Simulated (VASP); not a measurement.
# Settings for SnS₂: self-consistent run

SnS₂, sheet, 3 atoms in the cell. RevPBE; PAW potentials S, Sn_d (PBE set). VASP 6.6.1. The cell is changed on purpose: last atom moved by 0.04 Å along z.

Wanted: energy within 2 meV/atom; forces within 0.01 eV/Å.

What the run is for: forces.

POSCAR:
```
SnS2
1.0
    3.6390000000      0.0000000000      0.0000000000
   -1.8195000000     -3.1514664444      0.0000000000
    0.0000000000      0.0000000000    -18.9340000000
S Sn
2 1
Direct
    0.0000000000      0.0000000000      0.4225203300
    0.3333333300      0.6666666700      0.5774796700
    0.6666666700      0.3333333300      0.4978874000
```

The series start from Plane-wave cutoff (eV): 340; k-point mesh: 7 × 7 × 1; Precision mode (PREC): Accurate; Electronic algorithm: ALGO=Normal; Delay and inner steps: defaults. Each series keeps the choices made before it, and each single choice may use up half of a tolerance.

## Plane-wave cutoff (eV)

| Plane-wave cutoff (eV) | Energy less reference (meV/atom) | Forces, largest deviation (eV/Å) | SCF iterations |
|---|---|---|---|
| 260 | 4.5 | 0.011 | 22 |
| 300 | 2.4 | 0.006 | 22 |
| 340 | 1.4 | 0.003 | 22 |
| 390 | 0.2 | 0.002 | 22 |
| 470 | -0.1 | 0.001 | 22 |
| 590 (reference) | 0.0 | 0.000 | 22 |

Chosen: 390, the loosest value from which every tighter one stays within half of the tolerance.

## k-point mesh

| k-point mesh | Energy less reference (meV/atom) | Forces, largest deviation (eV/Å) | SCF iterations | Time (s) |
|---|---|---|---|---|
| 2 × 2 × 1 | 557.5 | 0.294 | 22 | 8.8 |
| 3 × 3 × 1 | 107.3 | 0.134 | 22 | 11 |
| 4 × 4 × 1 | 24.6 | 0.037 | 22 | 12 |
| 5 × 5 × 1 | 6.6 | 0.015 | 22 | 14 |
| 6 × 6 × 1 | 1.9 | 0.005 | 22 | 18 |
| 7 × 7 × 1 | 0.6 | 0.002 | 22 | 20 |
| 9 × 9 × 1 | 0.1 | 0.000 | 22 | 27 |
| 11 × 11 × 1 | 0.0 | 0.000 | 22 | 34 |
| 14 × 14 × 1 (reference) | 0.0 | 0.000 | 22 | 49 |

Chosen: 7 × 7 × 1.

## Precision mode (PREC)

| Precision mode (PREC) | Energy less reference (meV/atom) | Forces, largest deviation (eV/Å) | SCF iterations | Time (s) |
|---|---|---|---|---|
| SingleN | -3.9 | 0.042 | 22 | 9.2 |
| Normal | 0.0 | 0.001 | 22 | 9.9 |
| Accurate (reference) | 0.0 | 0.000 | 22 | 20 |

Chosen: Normal.

## Electronic algorithm

| Electronic algorithm | Energy less reference (meV/atom) | Forces, largest deviation (eV/Å) | SCF iterations | Time (s) |
|---|---|---|---|---|
| ALGO=Normal | 0.0 | 0.000 | 22 | 9.9 |
| ALGO=Fast | 0.0 | 0.000 | 21 | 9.8 |
| ALGO=VeryFast | 0.0 | 0.000 | 29 | 12 |
| ALGO=All ISEARCH=1 | 0.0 | 0.001 | 18 | 9.2 |
| ALGO=All ISEARCH=0 | 0.0 | 0.001 | 18 | 8.9 |
| ALGO=Damped TIME=0.4 | 0.0 | 0.000 | 25 | 8.8 |
| ALGO=Damped TIME=0.1 | 0.0 | 0.000 | 43 | 16 |

Chosen: ALGO=Normal; no other choice that stays within half of the tolerance saves 30 % of the time.

## Delay and inner steps

| Delay and inner steps | Energy less reference (meV/atom) | Forces, largest deviation (eV/Å) | SCF iterations | Time (s) |
|---|---|---|---|---|
| defaults | 0.0 | 0.000 | 22 | 9.9 |
| NELMDL=-2 | 0.0 | 0.000 | 21 | 12 |
| NELMDL=-8 | 0.0 | 0.000 | 25 | 14 |
| NELMDL=-12 | 0.0 | 0.000 | 29 | 14 |
| NRMM=2 | 0.0 | 0.000 | 22 | 10 |
| NRMM=6 | 0.0 | 0.000 | 22 | 12 |
| WEIMIN=0.001 | 0.0 | 0.000 | 22 | 12 |

Chosen: defaults.

## All choices together

| Input | Energy less reference (meV/atom) | Forces, largest deviation (eV/Å) |
|---|---|---|
| the program's defaults (naive) | 31.0 | 0.027 |
| chosen settings | 0.8 | 0.001 |
| reference settings throughout | 0.0 | 0.000 |

The tolerance is met.

Values of the reference run: Forces: 0, 0, 0.8794, 0, 0, -0.07344, 0, 0, -0.806 eV/Å.

## The input

INCAR:
```
SYSTEM = SnS2
GGA = RE
LDIPOL = .TRUE.
IDIPOL = 3
DIPOL = 0.5 0.5 0.499
ISMEAR = 0
SIGMA = 0.03
LWAVE = .FALSE.
LCHARG = .FALSE.
ISIF = 0
PREC = Normal
LASPH = .TRUE.
LREAL = .FALSE.
ALGO = Normal
EDIFF = 1E-6
NELM = 120
GGA_COMPAT = .FALSE.
ENCUT = 390
EFERMI = MIDGAP
```

KPOINTS:
```
Automatic mesh
0
Gamma
  7 7 1
  0 0 0
```

Commands:
```
cat potpaw_PBE.64/S/POTCAR potpaw_PBE.64/Sn_d/POTCAR > POTCAR
mpirun -np 1 vasp_std > vasp.out
```

Limits: The sheet's bonds weren't relaxed.

The chosen input took VASP 6.6.1 9.9 s on 1 core (AMD EPYC 9R45 (Zen 5)), a shared host.

## An input that fails: too few bands

VASP's message: The number of bands is not sufficient to hold all electrons. I am sorry, but this calculation does not make sense. If you want to calculate only selected states, you need to set either EFERMI or EREF. EREF specifies around which energy states are supposed to be calculated. I found NBANDS = 12, NELECT = ….

Changes against the starting input:
```
- NELM = 120
+ NELM = 50
+ NBANDS = 12
```
